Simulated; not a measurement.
Level of theory: DFT PBE, scalar-relativistic, plane waves, PAW. Settings: cutoff 420 eV, Γ-centred meshes spaced at most about 0.3 Å⁻¹ (2π included), Gaussian smearing. No spin polarisation.

All energies are static (0 K, no zero-point motion).

Question: Order these relaxed structures of BiSbS3 by energy, lowest first, with the energy over the lowest of them.
A.

```
Sb Bi S
1.0
     5.74131    0.00000    0.00000
     0.00000    3.87733    0.00000
    -0.76174    0.00000   13.17420
Sb Bi S
2 2 6
Cartesian
  1.1800 0.9693 3.8566
  3.7996 2.9080 9.3176
  0.5727 0.9693 11.9892
  4.4068 2.9080 1.1850
  4.4479 0.9693 3.1666
  0.9536 2.9080 5.4425
  0.5317 2.9080 10.0076
  4.0260 0.9693 7.7317
  3.6121 0.9693 12.1979
  1.3674 2.9080 0.9763
```

B.

```
Sb Bi S
1.0
     7.46611   -1.97130    0.00000
     7.46611    1.97130    0.00000
    -1.25725    0.00000   10.71563
Sb Bi S
2 2 6
Direct
  0.36813 0.36813 0.48659
  0.63187 0.63187 0.51341
  0.78385 0.78385 0.16216
  0.21615 0.21615 0.83784
  0.36232 0.36232 0.04931
  0.21906 0.21906 0.36048
  0.92691 0.92691 0.35127
  0.63768 0.63768 0.95069
  0.78094 0.78094 0.63952
  0.07309 0.07309 0.64873
```

Answer: B (0 meV/atom), A (37 meV/atom). Forms: B C2/m; A P2_1/m. Counting S atoms around Bi and Sb (those within 1.25 times the shortest such distance or 1.15 times the sum of covalent radii, 1.27 where that leaves under three; a plus sign parts nearer from farther groups): B has Bi 6, Sb 3+2; A has Bi 6, Sb 3. Both come from invented guesses.

Weakly bound directions are ill-defined at this level, which has no dispersion term (C2/m, P2_1/m), and this can change margins and order among such cells. These runs have no spin–orbit coupling, which can matter for Bi and Sb. Cells relaxed within their symmetry can be saddle points. Some types were kept out of the candidates beforehand, so the set may lack a known form.
